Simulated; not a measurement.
Input

```yaml
crystal:
  lattice:
    - [5.0913624135, 0.0, 0.0]
    - [0.0, 5.0913624135, 0.0]
    - [0.0, 0.0, 5.0913624135]
  atoms:
    - { symbol: Ag, position: [1.0, 0.0, 0.0] }
    - { symbol: Ag, position: [0.5, 0.5, 0.5] }
    - { symbol: Ag, position: [0.25, 0.0, 0.5] }
    - { symbol: Ag, position: [0.75, 1.0, 0.5] }
    - { symbol: Ag, position: [0.5, 0.25, 0.0] }
    - { symbol: Ag, position: [0.5, 0.75, 0.0] }
    - { symbol: Ag, position: [0.0, 0.5, 0.25] }
    - { symbol: Ag, position: [1.0, 0.5, 0.75] }
hamiltonian:
  xc: lda
  pseudopotentials:
    kind: paw
    paw:
      Ag: "pseudopotentials/Ag.paw"
basis:
  ecutwfc: 420
  fft_grid_basis: typed
kpoints:
  mp_grid: { grid: [7, 7, 7], shift: [0, 0, 0] }
magnetization:
  spin_polarized: false
scf:
  occupations: { method: fermi_dirac, width: 0.1 }
```

Terminal output

```
Warning: the record states the generating functional pbe (its physics header spells it `PBE`), which answers neither for hamiltonian.xc's functional nor for the lda family's — results may be inconsistent (PPs are generated against a specific XC)
Engine: dft, x86_64-unknown-linux-gnu
Pseudopotentials: kind: paw
Pseudopotential: Ag, paw, valence charge 19, recommended cutoff 420 eV (normal) 
Functional definition: SPW92
  exchange = slater_x
  correlation = pw_c
Crystal: 8 atoms, lattice volume = 131.978 Å³
Basis set: ecut = 420 eV, 2553 PW (Γ)
Bands: 85, of which v1, the nominal top of the filled ones, is band 76 counted from 1 (75 counted from 0)
Symmetry: 48 space group operations
Space group: Pm-3n (ITA 223), of the structure as read, at distance tolerance 5.1e-5 Å
k-points: 20 of 343
Non-local potential: Ag, projectors of the file, l = 0: 3, l = 1: 2, l = 2: 2, l = 3: 1
PAW form: soft (Blöchl's): semilocal exchange-correlation on the pseudo side does not see the compensation charge
PAW frozen core: Ag, regenerated for the run's functional, and the local potential with it (the file was generated under x = pbe(κ = 0.804, μ = 0.2195149727645171), c = pbe(β = 0.06672455060314922))
PAW one-centre angular grid: Ag, 590 points (default); XC on 64 Gauss nodes
Initial density: superposition of atomic densities (neutral atoms: chi_scale 0, normalization atom), corrected by the library's trained network
Initial wavefunctions: pseudopotential atomic-orbital guess
Functional: x = slater, c = lda
SCF iter   1: F=—  HF=-59664.356173 eV  |F-HF|=—  |Δ(HF+E_count)|=         —  Δρ=1.33e-2  dr2=1.91e-1  ethr=1.77e-3  ⟨swp⟩=4.5  Hψ=5044  notcnv=0  defer=12
SCF iter   2: F=—  HF=-59664.304194 eV  |F-HF|=—  |Δ(HF+E_count)|=   5.20e-2  Δρ=4.27e-3  dr2=1.40e-2  ethr=1.25e-4  ⟨swp⟩=2.1  Hψ=2878  notcnv=0  defer=16
SCF iter   3: F=—  HF=-59664.299813 eV  |F-HF|=—  |Δ(HF+E_count)|=   4.38e-3  Δρ=1.61e-3  dr2=1.08e-3  ethr=9.21e-6  ⟨swp⟩=2.0  Hψ=2233  notcnv=0  defer=16
SCF iter   4: F=—  HF=-59664.299578 eV  |F-HF|=—  |Δ(HF+E_count)|=   2.35e-4  Δρ=1.38e-4  dr2=1.43e-5  ethr=7.09e-7  ⟨swp⟩=2.5  Hψ=3157  notcnv=0  defer=16
SCF iter   5: F=—  HF=-59664.299582 eV  |F-HF|=—  |Δ(HF+E_count)|=   3.57e-6  Δρ=4.27e-5  dr2=1.78e-6  ethr=9.43e-9  ⟨swp⟩=2.1  Hψ=3168  notcnv=0  defer=16
SCF iter   6: F=—  HF=-59664.299581 eV  |F-HF|=—  |Δ(HF+E_count)|=   4.04e-7  Δρ=1.31e-5  dr2=2.40e-7  ethr=1.17e-9  ⟨swp⟩=2.0  Hψ=2957  notcnv=0  defer=16
SCF iter   7: F=-59664.299581 eV  HF=-59664.299581 eV  |F-HF|=7.09e-9  |Δ(HF+E_count)|=   4.11e-8  Δρ=2.58e-6  dr2=1.29e-8  ethr=6.58e-11  ⟨swp⟩=2.1  Hψ=3302  notcnv=0
SCF 1 converged in 7 iterations: F = -59664.299581 eV  dr2 = 1.29e-8
SCF converged after 7 iterations
Free energy (F): -59664.299581 eV
Harris-Foulkes:  -59664.299581 eV  (|F-HF|=7.09e-9)
Internal energy: -59664.243906 eV  (E = F + TS)
E sigma→0 (E₀):  -59664.271744 eV
Entropy (-TS):   -0.055675 eV (-6.959 meV/atom)
Fermi energy:    17.798640 eV
--- Per-component energies (eV) ---
  E_band       = -1820.484814
  E_kinetic    = 4226.671989
  E_local      = -17278.203796  (includes V_loc(G=0)·N_el)
  E_nonlocal   = 691.418614
  E_hartree    = 7863.249773
  E_xc         = -1472.953419
  E_vxc        = -1881.429217  (∫ρ·V_xc dr)
  E_paw        = -30162.329554  (= ΣΔE_a)
  E_vpaw       = -3305.442297  (= ΣTr[D̂ρ^β])
  E_aug_tail   = 0.002009  (compensation charges beyond the density's cutoff)
  E_ewald      = -23537.897982
  E_core_change = 5.798460  (= ΣΔE_core)
  E_smearing   = -0.055675  (= −TS)
  E_closure    = -0.000000  (closes the sum)
  Σ components = -59664.299581   (vs F -59664.299581, Δ=0.00e0)
```

Run time: the run behind this (8 atoms in its input) took 6.2 s of wall time on 2 threads (processor not recorded). The program was a development build.
